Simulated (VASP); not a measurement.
Set up this calculation in VASP 6.6.1, as the native input.

- Task: relaxation of cell and atoms
- Functional: PBE
- Potentials or basis: VASP PAW PBE potentials, release 64 (Cd, O)
- Cutoff: 520 eV
- k mesh: 14 × 14 × 14
- Occupations: gaussian, width 1 eV
- Spin: no spin polarisation
- Target pressure: 75 GPa
- Further INCAR settings: ALGO = Fast; EDIFF = 1e-07; IBRION = 2; EDIFFG = -0.002; NSW = 80; ISIF = 3
- Target pressure: 75 GPa

The structure of CdO lies in POSCAR:

```
CdO
1.0
    2.8366973700      0.0000000000      0.0000000000
    0.0000000000      2.8366973700      0.0000000000
    0.0000000000      0.0000000000      2.8366973700
Cd O
1 1
Direct
    0.0000000000      0.0000000000      0.0000000000
    0.5000000000      0.5000000000      0.5000000000
```

The cell was built by a generator and needn't be a form met in nature.

These files were run (other wordings do the same):

INCAR

```
SYSTEM = CdO
ALGO = Fast
EDIFF = 1E-7
EDIFFG = -0.002
ENCUT = 520
GGA = PE
IBRION = 2
ISIF = 3
ISMEAR = 0
LASPH = .TRUE.
LCHARG = .FALSE.
LREAL = .FALSE.
LWAVE = .FALSE.
NELM = 80
NSW = 80
PREC = Accurate
PSTRESS = 750.0
SIGMA = 1.0
```

KPOINTS

```
k-points
0
G
  14 14 14
  0 0 0
```

Potentials or basis: VASP PAW PBE potentials, release 64 (Cd, O).

Run with:

```console
$ cat potpaw_PBE.64/Cd/POTCAR potpaw_PBE.64/O/POTCAR > POTCAR
$ mpirun -np 1 vasp_std > vasp.out
```

Results of the run:

```yaml
Relaxed_volume: 9.55 Å³/atom
Relaxed_cell: a = 2.673 Å, b = 2.673 Å, c = 2.673 Å, α = 90.00°, β = 90.00°, γ = 90.00°
Space_group_after_relaxing_to_0.05_Å: Pm-3m (No. 221)
Energy_change_on_relaxing_the_enthalpy_is_what_falls: +498.3 meV/atom
Ionic_steps: 16
Pressure_after_relaxing: 75.0 GPa
Band_gap_on_the_k_mesh: none (metal or under the smearing width)
```

Caveat: the cell is relaxed towards a set pressure, so the enthalpy falls and the energy may rise; the volume moved by over 15 % at a fixed basis, so the end points are rough.

Run time: 87 s on 1 thread of Intel(R) Xeon(R) 6975P-C (Granite Rapids), on a shared host, peak memory 0.18 GiB.
